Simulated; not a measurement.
**Structure relaxation of Li₃Pb**

The calculation used DFT PBE, scalar-relativistic, plane waves, PAW. Cutoff 420 eV, Γ-centred k mesh, Gaussian smearing, no spin polarisation in the final step.

Li₃Pb was placed on the Li3N structure type (P6/mmm, No. 191), with Pb in place of N, at a guessed volume.

```
CELL_PARAMETERS angstrom
4.34046 0.00000 0.00000
-2.17023 3.75895 0.00000
0.00000 0.00000 4.58091
ATOMIC_POSITIONS crystal
Li 0.00000 0.00000 0.50000
Li 0.33333 0.66667 0.00000
Li 0.66667 0.33333 0.00000
Pb 0.00000 0.00000 0.00000
```

Steps on the 6×6×4 mesh (4 atoms). 9 of 9 steps are shown, and the free energy counts from the last. Trial steps that were taken back and renewals of the plane-wave basis can be among the rows.

| step | ΔF (meV/atom) | V (Å³/atom) | P (GPa) |
| --- | --- | --- | --- |
| 1 | 377.8 | 18.69 | 16.07 |
| 2 | 185.1 | 21.14 | 9.19 |
| 3 | 74.6 | 23.67 | 4.81 |
| 4 | 18.3 | 26.47 | 1.68 |
| 5 | 7.7 | 28.81 | -0.22 |
| 6 | 7.3 | 28.50 | 0.01 |
| 7 | 1.2 | 28.50 | 0.45 |
| 8 | 0.0 | 29.11 | 0.11 |
| 9 | 0.0 | 29.11 | 0.11 |

A final relaxation ran on a 12×12×8 mesh. The relaxed crystal, P6/mmm (No. 191):

Space group P6/mmm (No. 191). a = 4.941 Å, b = 4.941 Å, c = 5.542 Å, α = 90.00°, β = 90.00°, γ = 120.00°
```
atom site symmetry x y z
  Li    1b     6/mmm  0.0000  0.0000  0.5000
  Li    2c      -6m2  0.3333  0.6667  0.0000
  Pb    1a     6/mmm  0.0000  0.0000  0.0000
```

```
Volume per atom          : 29.30 Å³
Density                  : 3.23 g/cm³
Energy over the elements : -0.05 eV/atom
Gap on the 12×12×8 mesh  : 0 eV (a metal)
```

Energies over the elements count from the elements' standard structures at the same level, with no empirical corrections.

The final run used a 12×12×8 mesh on its 4-atom cell and 0.10 eV smearing. For metals, differences of a few meV/atom aren't resolved. Spin–orbit coupling is left out.

Symmetry constrained the relaxation, so the result can be a saddle point.

Cost: 3 runs of about 1.2 core-minutes in all, on Arm Neoverse V1 (shared hosts).